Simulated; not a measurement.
An input:

```yaml
crystal:
  lattice:
    - [-1.6616024873, 1.6616024873, 1.6616024873]
    - [1.6616024873, -1.6616024873, 1.6616024873]
    - [1.6616024873, 1.6616024873, -1.6616024873]
  atoms:
    - { symbol: Nb, position: [0.0, 0.0, 0.0] }
hamiltonian:
  xc: revpbe
  pseudopotentials:
    kind: paw_fr
    paw:
      Nb: "pseudopotentials/Nb.paw"
basis:
  ecutwfc: 420
  fft_grid_basis: typed
kpoints:
  mp_grid: { grid: [13, 13, 13], shift: [0, 0, 0] }
magnetization:
  noncollinear: true
  spin_orbit: true
scf:
  occupations: { method: fermi_dirac, width: 0.1 }
```

and its output:

```
Engine: dft, aarch64-unknown-linux-gnu
Pseudopotentials: kind: paw_fr
Pseudopotential: Nb, paw_fr, valence charge 13, recommended cutoff 420 eV (normal) 
Functional definition: revPBE
  parameter kappa = 1.245
  parameter beta = 0.06672455060314922
  exchange = pbe_x(kappa = kappa, mu = beta*pi^2/3)
  correlation = pbe_c(beta = beta)
non-collinear run that drives no moment, with spin-orbit: no starting moment large enough to seed its density (crystal.atoms[].spin), no starting occupations that ask for one, no magnetisation constraint and no magnetic field, so the semilocal B_xc is pinned to zero
Crystal: 1 atoms, lattice volume = 18.350 Å³
Basis set: ecut = 420 eV, 369 PW (Γ)
Bands: 22, of which v1, the nominal top of the filled ones, is band 13 counted from 1 (12 counted from 0)
Symmetry: 48 space group operations + 48 with time reversal
Magnetic group: BNS 229.141 (UNI 1643), of the structure as read, at distance tolerance 2.6e-5 Å
k-points: 84 of 2197
Projection manifold: j_resolved (fully-relativistic pseudo-atomic orbitals)
Non-local potential: Nb, projectors of the file, l = 0: 3, l = 1: 4, l = 2: 4, l = 3: 2
PAW form: soft (Blöchl's): semilocal exchange-correlation on the pseudo side does not see the compensation charge
PAW frozen core: Nb, regenerated for the run's functional, and the local potential with it (the file was generated under x = pbe(κ = 0.804, μ = 0.2195149727645171), c = pbe(β = 0.06672455060314922))
PAW one-centre angular grid: Nb, 590 points (default); XC on 64 Gauss nodes
Initial density: superposition of atomic densities (chi_scale 0.1, normalization cell)
Initial wavefunctions: pseudopotential atomic-orbital guess
Functional: x = revpbe(κ = 1.245, μ = 0.2195149727645171), c = pbe(β = 0.06672455060314922)
SCF iter   1: F=—  HF=-4558.656009 eV  |F-HF|=—  |Δ(HF+E_count)|=         —  Δρ=7.63e-2  dr2=1.23e0  dr2_m=0.00e0 (ungated)  ethr=3.10e-3  |M|=0.00e0 ∫|m|=0.00e0 μB  |m|>n=0.0e0 m-floor=0.0e0 τ_xc=0.0e0  β_m=0.30  ⟨swp⟩=7.2  Hψ=5112  notcnv=0  defer=4
SCF iter   2: F=—  HF=-4558.306481 eV  |F-HF|=—  |Δ(HF+E_count)|=   3.50e-1  Δρ=4.16e-2  dr2=3.05e-1  dr2_m=0.00e0 (ungated)  ethr=3.10e-3  |M|=0.00e0 ∫|m|=0.00e0 μB  |m|>n=0.0e0 m-floor=0.0e0 τ_xc=0.0e0  β_m=0.44  ⟨swp⟩=3.0  Hψ=2023  notcnv=0  defer=198
SCF iter   3: F=—  HF=-4558.217492 eV  |F-HF|=—  |Δ(HF+E_count)|=   8.90e-2  Δρ=1.20e-2  dr2=9.62e-3  dr2_m=0.00e0 (ungated)  ethr=2.34e-3  |M|=0.00e0 ∫|m|=0.00e0 μB  |m|>n=0.0e0 m-floor=0.0e0 τ_xc=0.0e0  β_m=0.68  ⟨swp⟩=3.0  Hψ=1619  notcnv=0  defer=198
SCF iter   4: F=—  HF=-4558.217867 eV  |F-HF|=—  |Δ(HF+E_count)|=   3.75e-4  Δρ=1.39e-3  dr2=4.17e-4  dr2_m=0.00e0 (ungated)  ethr=7.40e-5  |M|=0.00e0 ∫|m|=0.00e0 μB  |m|>n=0.0e0 m-floor=0.0e0 τ_xc=0.0e0  β_m=0.73  ⟨swp⟩=2.0  Hψ=1425  notcnv=0  defer=194
SCF iter   5: F=—  HF=-4558.217717 eV  |F-HF|=—  |Δ(HF+E_count)|=   1.50e-4  Δρ=1.20e-4  dr2=9.47e-7  dr2_m=0.00e0 (ungated)  ethr=3.20e-6  |M|=0.00e0 ∫|m|=0.00e0 μB  |m|>n=0.0e0 m-floor=0.0e0 τ_xc=0.0e0  β_m=0.85  ⟨swp⟩=2.1  Hψ=1318  notcnv=0  defer=194
SCF iter   6: F=—  HF=-4558.217717 eV  |F-HF|=—  |Δ(HF+E_count)|=   4.10e-7  Δρ=1.42e-5  dr2=3.94e-8  dr2_m=0.00e0 (ungated)  ethr=7.69e-10  |M|=0.00e0 ∫|m|=0.00e0 μB  |m|>n=0.0e0 m-floor=0.0e0 τ_xc=0.0e0  β_m=0.93  ⟨swp⟩=2.6  Hψ=1897  notcnv=0
SCF iter   7: F=-4558.217717 eV  HF=-4558.217717 eV  |F-HF|=2.28e-10  |Δ(HF+E_count)|=   1.25e-8  Δρ=1.40e-6  dr2=3.26e-10  dr2_m=0.00e0 (ungated)  ethr=3.03e-10  |M|=0.00e0 ∫|m|=0.00e0 μB  |m|>n=0.0e0 m-floor=0.0e0 τ_xc=0.0e0  ⟨swp⟩=1.0  Hψ=2578  notcnv=0
SCF 1 converged in 7 iterations: F = -4558.217717 eV  dr2 = 3.26e-10
SCF converged after 7 iterations
Magnetization: |M| = 0.0000 μB,  M = (+0.0000, +0.0000, +0.0000) μB
Absolute magnetization: 0.0000 μB (∫|m|)
  site 0: m = (+0.0000, +0.0000, +0.0000) μB, |m| = 0.0000 μB  (R = 1.19 Å)
Free energy (F): -4558.217717 eV
Harris-Foulkes:  -4558.217717 eV  (|F-HF|=2.28e-10)
Internal energy: -4558.170591 eV  (E = F + TS)
E sigma→0 (E₀):  -4558.194154 eV
Entropy (-TS):   -0.047125 eV (-47.125 meV/atom)
Fermi energy:    17.480239 eV
--- Per-component energies (eV) ---
  E_band       = -71.834774
  E_kinetic    = 394.433051
  E_local      = -703.686738  (includes V_loc(G=0)·N_el)
  E_nonlocal   = 119.139095
  E_hartree    = 219.125016
  E_xc         = -175.629475
  E_vxc        = -212.842365  (∫ρ·V_xc dr)
  E_paw        = -3079.007837  (= ΣΔE_a)
  E_vpaw       = -107.128371  (= ΣTr[D̂ρ^β])
  E_aug_tail   = 0.000006  (compensation charges beyond the density's cutoff)
  E_ewald      = -1332.481828
  E_core_change = -0.061881  (= ΣΔE_core)
  E_smearing   = -0.047125  (= −TS)
  E_closure    = 0.000000  (closes the sum)
  Σ components = -4558.217717   (vs F -4558.217717, Δ=0.00e0)
```

Time and hardware: a run of the calculation behind this needed 2.1 s on 4 threads (processor not recorded). The program was a development build.
